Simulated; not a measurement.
**ScF3: a short molecular-dynamics run**

A trajectory of ScF3, a distorted structure with 4 atoms that was not relaxed first: 30 steps of 1 fs under a Nosé-Hoover thermostat at 300 K.

Method: DFT PBEsol, plane waves, PAW, scalar-relativistic, no spin polarisation.

**1. The starting structure**

The cell holds 4 atoms (F3Sc): a = 4.000 Å, b = 4.031 Å, c = 4.037 Å, α = 91.03°, β = 88.98°, γ = 90.47°.

Structure file:

```
CELL_PARAMETERS angstrom
3.99941 -0.01631 0.03568
-0.01631 4.03085 -0.03606
0.03568 -0.03606 4.03650
ATOMIC_POSITIONS crystal
Sc 0.01279 0.01878 0.97992
F 0.53007 0.96764 0.97934
F 0.03000 0.47892 0.99635
F 0.01217 0.02405 0.50263
```

**2. Dynamics**

input.yaml reads:

```yaml
crystal:
  lattice:
    - [3.999411, -0.016311, 0.035676]
    - [-0.016311, 4.030849, -0.03606]
    - [0.035676, -0.03606, 4.036501]
  atoms:
    - { symbol: Sc, position: [0.012793, 0.018775, 0.979918] }
    - { symbol: F, position: [0.53007, 0.967637, 0.979339] }
    - { symbol: F, position: [0.029995, 0.478922, 0.996349] }
    - { symbol: F, position: [0.012165, 0.024048, 0.502626] }
kpoints:
  mp_grid: { grid: [4, 4, 4] }
magnetization:
  spin_polarized: false
scf:
  occupations: { method: fermi_dirac, width: 0.1 }
hamiltonian:
  pseudopotentials: { kind: paw }
  xc: pbesol
basis:
  ecutwfc: 420
md:
  timestep: 1.0
  n_steps: 30
  ensemble: nvt_nose_hoover
  temperature: 300.0
  initial_velocities: maxwell_boltzmann
  seed: 511517
```

Started as:

```bash
dft run input.yaml --threads 2 --pin off --max-ram 2560MiB --backend cpu --events-out ev --progress --plain --runs-dir out
```

Standard output (excerpt; [...] marks lines left out):

```text
Warning: md: disabling space-group detection — thermal motion breaks the input geometry's symmetry, so no spatial operation reduces the k-mesh or symmetrises the density; time reversal is kept, so that k and −k are solved as one point where they differ and the mesh holds both, and exact [...]
Warning: RAYON_NUM_THREADS=2 ignored (pool sized by the plan → 2); use --threads N
[...]
Pseudopotentials: kind: paw
Pseudopotential: Sc, paw, valence charge 11, recommended cutoff 420 eV (normal), Sc.paw
Pseudopotential: F, paw, valence charge 7, recommended cutoff 420 eV (normal), F.paw
Functional definition: PBEsol
[...]
Crystal: 4 atoms, lattice volume = 65.061 Å³
Basis set: ecut = 420 eV, 1275 PW (Γ), exchange–correlation on 54×54×54 points (8 copies of the dense FFT grid, shifted against one another)
Bands: 20, of which v1, the nominal top of the filled ones, is band 16 counted from 1 (15 counted from 0)
Symmetry: 1 space group operations
k-points: 36 of 64 (time reversal used)
[...]
SCF iter   1: F=—  HF=-4520.007602 eV  |F-HF|=—  |Δ(HF+E_count)|=         —  Δρ=1.27e-2  dr2=6.53e-2  ethr=1.77e-3  ⟨swp⟩=5.4  Hψ=3180  notcnv=0
[...]
md step     0: t =     0.00 fs  T =   300.0 K  F+E_penalty+E_count = -4519.98974332 eV  E_kin = 0.116334 eV  conserved = -4519.87340932 eV  (8 SCF iters)
[...]
md step     7: t =     7.00 fs  T =   212.0 K  F+E_penalty+E_count = -4519.95546459 eV  E_kin = 0.082198 eV  conserved = -4519.87334375 eV  (3 SCF iters)
[...]
md step    14: t =    14.00 fs  T =   436.7 K  F+E_penalty+E_count = -4520.04246762 eV  E_kin = 0.169355 eV  conserved = -4519.87353665 eV  (3 SCF iters)
[...]
md step    21: t =    21.00 fs  T =   630.7 K  F+E_penalty+E_count = -4520.11817172 eV  E_kin = 0.244574 eV  conserved = -4519.87366049 eV  (3 SCF iters)
[...]
md step    28: t =    28.00 fs  T =   537.4 K  F+E_penalty+E_count = -4520.08461976 eV  E_kin = 0.208403 eV  conserved = -4519.87359999 eV  (2 SCF iters)
md step    29: t =    29.00 fs  T =   503.4 K  F+E_penalty+E_count = -4520.07190434 eV  E_kin = 0.195220 eV  conserved = -4519.87357849 eV  (3 SCF iters)
[...]
md step    30: t =    30.00 fs  T =   466.6 K  F+E_penalty+E_count = -4520.05808364 eV  E_kin = 0.180942 eV  conserved = -4519.87355432 eV  (6 SCF iters)
SCF converged after 6 iterations
Free energy (F): -4520.058084 eV
[...]
E sigma→0 (E₀):  -4520.058084 eV
Fermi energy:    2.877258 eV
[...]
--- Forces (eV/Å), atoms counted from 1 ---
  atom   1  Sc    -0.07553474     0.82655936    -0.19620047
  atom   2  F      0.50252569     0.39727362    -0.05464147
  atom   3  F     -0.16442570    -1.42702332     0.03845641
  atom   4  F     -0.26254830     0.20311631     0.21245203
[...]
--- MD trajectory: 30 steps, t = 0.0 → 30.0 fs ---
  final state: T = 466.6 K   F+E_penalty+E_count = -4520.05808364 eV   E_kin = 0.180942 eV
  conserved energy: peak-to-peak 3.365e-4 eV (8.413e-5 eV/atom) over 30.0 fs
```

It took 45 s on 2 threads of Arm Neoverse V1, shared host; peak memory 0.38 GiB.

**3. What the atoms did**

The trajectory, every 2 steps (energies from step 0); msd is the mean square displacement from the start, the centre of mass held:

```tsv
time (fs)	T (K)	potential energy change (meV/atom)	conserved energy change (meV/atom)	msd F (Å²)	msd Sc (Å²)
0.0	300	0.0	0.00	0.000	0.000
2.0	238	6.0	0.01	0.000	0.000
4.0	204	9.3	0.02	0.000	0.000
6.0	201	9.6	0.02	0.001	0.000
8.0	230	6.8	0.01	0.001	0.000
10.0	285	1.5	0.00	0.002	0.000
12.0	357	-5.5	-0.02	0.003	0.000
14.0	437	-13.2	-0.03	0.005	0.000
16.0	513	-20.6	-0.05	0.006	0.001
18.0	576	-26.7	-0.06	0.009	0.001
20.0	619	-30.9	-0.06	0.011	0.001
22.0	636	-32.7	-0.06	0.014	0.002
24.0	627	-32.0	-0.06	0.018	0.003
26.0	593	-28.9	-0.06	0.022	0.004
28.0	537	-23.7	-0.05	0.026	0.005
30.0	467	-17.1	-0.04	0.030	0.006
```

time (fs), T (K) and a bar:
```
      0.0        300 #######
      1.0        266 #####
      3.0        217 #
      4.0        204 
      5.0        199 
      7.0        212 #
      8.0        230 ##
      9.0        255 ####
     10.0        285 ######
     12.0        357 ###########
     13.0        397 ##############
     14.0        437 ################
     16.0        513 ######################
     17.0        546 ########################
     18.0        576 ##########################
     20.0        619 #############################
     21.0        631 ##############################
     22.0        636 ##############################
     23.0        635 ##############################
     25.0        613 ############################
     26.0        593 ###########################
     27.0        568 #########################
     29.0        503 #####################
     30.0        467 ##################
```

**4. Frames from the trajectory**

Positions (Å) and forces (eV/Å):

```xyz
4
Lattice="3.999 -0.016 0.036 -0.016 4.031 -0.036 0.036 -0.036 4.037" Properties=species:S:1:pos:R:3:forces:R:3 pbc="T T T" time_fs=4.0 T=204 dE=0.0373
Sc    0.078    0.042    3.950    0.764   -1.585    1.054
F     2.145    3.853    3.941   -0.887    0.033    0.163
F     0.144    1.899    3.989    0.035    1.737    0.153
F     0.083    0.072    2.053    0.088   -0.184   -1.370
4
Lattice="3.999 -0.016 0.036 -0.016 4.031 -0.036 0.036 -0.036 4.037" Properties=species:S:1:pos:R:3:forces:R:3 pbc="T T T" time_fs=8.0 T=230 dE=0.0273
Sc    0.072    0.039    3.949    0.810   -1.306    1.222
F     2.143    3.851    3.945   -0.898    0.065    0.178
F     0.141    1.917    3.974    0.021    1.391    0.182
F     0.100    0.064    2.066    0.067   -0.151   -1.582
4
Lattice="3.999 -0.016 0.036 -0.016 4.031 -0.036 0.036 -0.036 4.037" Properties=species:S:1:pos:R:3:forces:R:3 pbc="T T T" time_fs=11.0 T=319 dE=-0.0073
Sc    0.070    0.034    3.951    0.776   -0.994    1.209
F     2.138    3.849    3.950   -0.817    0.107    0.176
F     0.139    1.939    3.964    0.000    0.999    0.188
F     0.114    0.057    2.068    0.041   -0.113   -1.573
4
Lattice="3.999 -0.016 0.036 -0.016 4.031 -0.036 0.036 -0.036 4.037" Properties=species:S:1:pos:R:3:forces:R:3 pbc="T T T" time_fs=15.0 T=476 dE=-0.0679
Sc    0.069    0.024    3.956    0.656   -0.553    1.019
F     2.124    3.848    3.957   -0.610    0.179    0.154
F     0.136    1.974    3.952   -0.036    0.420    0.182
F     0.132    0.046    2.059   -0.011   -0.047   -1.355
4
Lattice="3.999 -0.016 0.036 -0.016 4.031 -0.036 0.036 -0.036 4.037" Properties=species:S:1:pos:R:3:forces:R:3 pbc="T T T" time_fs=19.0 T=600 dE=-0.1162
Sc    0.071    0.012    3.966    0.482   -0.147    0.708
F     2.106    3.848    3.966   -0.330    0.257    0.115
F     0.133    2.013    3.941   -0.074   -0.139    0.161
F     0.150    0.036    2.040   -0.078    0.029   -0.985
4
Lattice="3.999 -0.016 0.036 -0.016 4.031 -0.036 0.036 -0.036 4.037" Properties=species:S:1:pos:R:3:forces:R:3 pbc="T T T" time_fs=22.0 T=636 dE=-0.1308
Sc    0.073    0.002    3.974    0.335    0.133    0.453
F     2.090    3.849    3.973   -0.100    0.311    0.076
F     0.130    2.042    3.934   -0.102   -0.530    0.137
F     0.163    0.028    2.020   -0.133    0.086   -0.666
4
Lattice="3.999 -0.016 0.036 -0.016 4.031 -0.036 0.036 -0.036 4.037" Properties=species:S:1:pos:R:3:forces:R:3 pbc="T T T" time_fs=26.0 T=593 dE=-0.1156
Sc    0.077   -0.010    3.987    0.129    0.492    0.123
F     2.069    3.853    3.983    0.211    0.367    0.014
F     0.125    2.076    3.925   -0.136   -1.012    0.092
F     0.180    0.018    1.988   -0.204    0.153   -0.229
4
Lattice="3.999 -0.016 0.036 -0.016 4.031 -0.036 0.036 -0.036 4.037" Properties=species:S:1:pos:R:3:forces:R:3 pbc="T T T" time_fs=30.0 T=467 dE=-0.0683
Sc    0.081   -0.020    4.000   -0.076    0.827   -0.196
F     2.049    3.860    3.993    0.503    0.397   -0.055
F     0.120    2.101    3.917   -0.164   -1.427    0.038
F     0.195    0.010    1.955   -0.263    0.203    0.212
```

**5. What came out**

```
                              quantity                          value
                                length               30 steps of 1 fs
      temperature, first and last step                  300 and 467 K
              temperature, second half  mean 571 K, from 467 to 636 K
         potential energy, second half    -27 meV/atom from the start
largest change of the conserved energy                  0.06 meV/atom
 mean square displacement, second half           F 0.016, Sc 0.003 Å²
```

What this shows: Against a set 300 K the second half averages 571 K with a spread of 56 K (in equilibrium 4 atoms would scatter by about 141 K, over a far longer run); the potential energy of that half lies 27 meV/atom under the start, so the atoms have moved to lower-lying arrangements, and the energy set free heats the cell. The conserved energy strays from its start by at most 0.06 meV/atom, 0.2 % of the mean kinetic energy, which is good for a step of 1 fs. No atom gets farther than 0.23 Å from its start, with the drift of the whole removed, against a typical distance of 1.9 Å between sites at the start. Averages from a run of 30 fs with 4 atoms are rough.
